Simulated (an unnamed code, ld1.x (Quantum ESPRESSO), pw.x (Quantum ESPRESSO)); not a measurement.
tantalum: does the PAW potential hold in the solid?

ld1.x (Quantum ESPRESSO) 7.5 input, shortened:

```
&input
   title='Ta', zed=73., rel=1, dft='PBE', iswitch=3,
   config='[Xe] 4f14 5d3 6s1 6p0'
 /
 &inputp
   pseudotype=3, lpaw=.true., tm=.true., lloc=-2, rcloc=2.40,
   nlcc=.true., new_core_ps=.true., rcore=1.75,
   which_augfun='GAUSS', rmatch_augfun=2.10
 /
6
6S  1  0   1.00   0.00  1.95  2.50  0.0
6S  1  0   0.00   0.05  1.95  2.50  0.0
6P  2  1   0.00   0.00  2.30  2.70  0.0
6P  2  1   0.00   2.55  2.30  2.70  0.0
5D  3  2   3.00   0.00  2.00  2.45  0.0
5D  3  2   0.00  -0.30  2.00  2.45  0.0
 &test
   configts(1)='5d3 6s1 6p0'
 /
```

Crystal test: fcc Ta in pw.x 7.5, no spin, 13³ k-points, Fermi–Dirac smearing 0.01 Ry, cutoffs 40/320 Ry. The reference is all-electron LAPW (unnamed code) with the same functional, mesh and smearing; V0 and B0 come from Birch–Murnaghan fits to the pressures at five volumes. Errors are pseudo minus all-electron; Δ is the rms difference of the E(V) curves that follow from these fits, minima aligned, over ±6 % about the mean V0. Mesh and smearing are coarse, so the numbers serve the comparison and aren't converged zero-temperature values; the lattice is a test structure that the element need not adopt.

All-electron: a0 = 4.224 Å (V0 = 18.84 Å³/atom), B0 = 188.4 GPa.

Q: How far does the potential miss the all-electron equation of state?

A: mean pressure error (GPa): -0.76; a0 (Å): 4.219; a0 error (%): -0.13; B0 error (%): +4.5; Δ (meV/atom): 3.1. Atomic configuration tests: test run stopped at test 1 of 7 (negative rho). The logarithmic derivative shows an extra or strongly shifted pseudo pole above the reference energy (s near 0.95 Ry).

| V (Å³/atom) | P all-electron (GPa) | P pseudo (GPa) |
| --- | --- | --- |
| 17.984 | 9.60 | 9.14 |
| 18.458 | 4.06 | 3.43 |
| 18.931 | -0.85 | -1.64 |
| 19.404 | -5.22 | -6.13 |
| 19.878 | -9.10 | -10.11 |

Q: At the middle volume, how do free energy and pressure move when the wave cutoff is lowered (ecutrho held at 320 Ry)?

A:

| cutoff (Ry) | shift of F (meV/atom) | shift of P (GPa) |
| --- | --- | --- |
| 18 | +24.0 | +0.07 |
| 24 | +12.2 | -0.28 |
| 32 | +1.0 | +0.00 |

Input at the middle volume:

```
&control
  calculation='scf', prefix='x', pseudo_dir='./', outdir='./tmp', tstress=.true., disk_io='low'
/
&system
  ibrav=0, nat=1, ntyp=1, ecutwfc=40, ecutrho=320, nbnd=9,
  occupations='smearing', smearing='fd', degauss=0.01
/
&electrons
  conv_thr=1e-09, mixing_beta=0.4, electron_maxstep=70
/
ATOMIC_SPECIES
Ta 1.0 Ta.UPF
CELL_PARAMETERS angstrom
  0.00000000 2.11534489 2.11534489
  2.11534489 0.00000000 2.11534489
  2.11534489 2.11534489 0.00000000
ATOMIC_POSITIONS crystal
Ta 0.0000 0.0000 0.0000
K_POINTS automatic
13 13 13 0 0 0
```

```bash
pw.x < Ta.scf.in > Ta.scf.out
```

Lines of the output:

```
Message from routine setup:
     using ibrav=0 with symmetry is DISCOURAGED, use correct ibrav instead
     lattice parameter (alat)  =       5.6532  a.u.
     unit-cell volume          =     127.7527 (a.u.)^3
     number of electrons       =         5.00
     number of Kohn-Sham states=            9
     kinetic-energy cutoff     =      40.0000  Ry
     charge density cutoff     =     320.0000  Ry
     scf convergence threshold =      1.0E-09
     Exchange-correlation= SLA  PW   PBX  PBC
     number of k points=    84  Fermi-Dirac smearing, width (Ry)=  0.0100
     iteration #  1     ecut=    40.00 Ry     beta= 0.40
     total energy              =    -636.16581808 Ry
     estimated scf accuracy    <       0.20276040 Ry
     iteration #  2     ecut=    40.00 Ry     beta= 0.40
     total energy              =    -636.14133057 Ry
     estimated scf accuracy    <       0.04811733 Ry
     iteration #  3     ecut=    40.00 Ry     beta= 0.40
     total energy              =    -636.14955385 Ry
     estimated scf accuracy    <       0.00074109 Ry
     iteration #  4     ecut=    40.00 Ry     beta= 0.40
     total energy              =    -636.14968698 Ry
     estimated scf accuracy    <       0.00052238 Ry
     iteration #  5     ecut=    40.00 Ry     beta= 0.40
     total energy              =    -636.14978641 Ry
     estimated scf accuracy    <       0.00006847 Ry
     iteration #  6     ecut=    40.00 Ry     beta= 0.40
     total energy              =    -636.14979432 Ry
     estimated scf accuracy    <       0.00000132 Ry
     iteration #  7     ecut=    40.00 Ry     beta= 0.40
     total energy              =    -636.14979465 Ry
     estimated scf accuracy    <       0.00000024 Ry
     iteration #  8     ecut=    40.00 Ry     beta= 0.40
     total energy              =    -636.14979466 Ry
     estimated scf accuracy    <       0.00000002 Ry
     iteration #  9     ecut=    40.00 Ry     beta= 0.40
     the Fermi energy is    11.6039 ev
!    total energy              =    -636.14979467 Ry
     estimated scf accuracy    <          2.1E-10 Ry
     smearing contrib. (-TS)   =      -0.00538452 Ry
     The total energy is F=E-TS. E is the sum of the following terms:
     one-electron contribution =       8.89862963 Ry
     hartree contribution      =       0.05325188 Ry
     xc contribution           =     -24.99800290 Ry
     ewald contribution        =     -14.33693234 Ry
     one-center paw contrib.   =    -605.76135643 Ry
     convergence has been achieved in   9 iterations
          total   stress  (Ry/bohr**3)                   (kbar)     P=      -16.43
```

The run at the middle volume (84 k-points, 9 iterations) took about 11 s on one core of a shared host (Neoverse-V1, 32 threads, 247 GiB, load 14).
